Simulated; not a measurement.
An ordered 4-atom cell of MgHgO₂ on the zincblende lattice (P-4m2), relaxed with r2SCAN. The symmetry is P-4m2 (No. 115, tetragonal); conventional cell a = 3.388 Å, c = 5.039 Å, 14.46 Å³ an atom. Mg is surrounded by 4 O at 1.98 Å; O is surrounded by 2 Mg at 1.98 Å and 2 Hg at 2.26 Å; Hg is surrounded by 4 O at 2.26 Å.

```cif
data_structure
_symmetry_space_group_name_H-M 'P 1'
_symmetry_Int_Tables_number 1
_cell_length_a 3.3878
_cell_length_b 3.3878
_cell_length_c 5.0395
_cell_angle_alpha 90.000
_cell_angle_beta 90.000
_cell_angle_gamma 90.000
_cell_volume 57.84
loop_
_atom_site_label
_atom_site_type_symbol
_atom_site_fract_x
_atom_site_fract_y
_atom_site_fract_z
_atom_site_occupancy
Mg1 Mg 0.00000 0.00000 0.00000 1
O1 O 0.00000 0.50000 0.20232 1
Hg1 Hg 0.50000 0.50000 0.50000 1
O2 O 0.50000 0.00000 0.79768 1
```

3 runs of a PAW code on this cell differ in the functional (and in the settings that go with it). Levels are in eV from each run's valence top; v1 is the last filled band, c1 the first empty one.

Run A, mean stress -0.5 GPa (compression positive):

| point | v5 | v3 | v1 | c1 | c2 | c3 |
| --- | --- | --- | --- | --- | --- | --- |
| Γ | -2.21 | -1.00 | 0.00 | 1.21 | 7.44 | 10.98 |
| X | -3.05 | -1.69 | -0.32 | 5.14 | 6.37 | 10.90 |
| M | -2.73 | -1.63 | -1.47 | 6.52 | 6.52 | 6.91 |
| Z | -1.86 | -1.55 | -0.29 | 3.56 | 5.69 | 11.08 |

Run B, mean stress 0.0 GPa (compression positive):

| point | v5 | v3 | v1 | c1 | c2 | c3 |
| --- | --- | --- | --- | --- | --- | --- |
| Γ | -2.02 | -0.99 | 0.00 | 0.31 | 6.53 | 9.86 |
| X | -2.81 | -1.56 | -0.33 | 3.97 | 5.43 | 9.92 |
| M | -2.44 | -1.57 | -1.39 | 5.61 | 5.67 | 5.67 |
| Z | -1.69 | -1.48 | -0.28 | 2.50 | 4.83 | 10.10 |

Run C, mean stress +3.9 GPa (compression positive):

| point | v5 | v3 | v1 | c1 | c2 | c3 |
| --- | --- | --- | --- | --- | --- | --- |
| Γ | -1.95 | -1.00 | 0.00 | 0.02 | 6.01 | 9.09 |
| X | -2.76 | -1.54 | -0.33 | 3.61 | 4.99 | 9.27 |
| M | -2.38 | -1.56 | -1.38 | 5.15 | 5.18 | 5.18 |
| Z | -1.62 | -1.46 | -0.28 | 2.23 | 4.29 | 9.45 |

Problem. Match the runs to PBE, r2SCAN, HSE06.

Solution. A is HSE06, B is r2SCAN, C is PBE. In order of the gap: PBE 0.02, r2SCAN 0.31, HSE06 1.21 eV. The stress vanishes for r2SCAN, which relaxed the cell.

No spin polarisation and no zero-point or thermal motion; the cell was built from a prototype and may be hypothetical.

Spin-orbit coupling is left out; in compounds of Pb, Bi, Tl or Hg it can lower a gap by up to about 1 eV, split its edges or invert the bands.

The stress of a hybrid is loosely converged in these runs.

Gaps or overlaps of about a tenth of an eV are at the limit of these meshes: between the points read a gap can be smaller or closed.

The meshes of the hybrids are coarse, so their gaps aren't converged to the digits shown.

Wall times with 4 atoms in the input: PBE band structure, 7.9 s; r2SCAN single point, 15 s; r2SCAN relaxation, 34 s; PBE relaxation, 49 s; HSE06 single point, 94 s. They ran on 2 threads of Arm Neoverse V1. Launch command: `dft run input.yaml --threads 2 --pin off --max-ram 2211MiB --backend cpu --events-out ev --progress --plain --runs-dir out`. Each time covers all that its run computed. The hosts were shared with other jobs. The program was a development build.
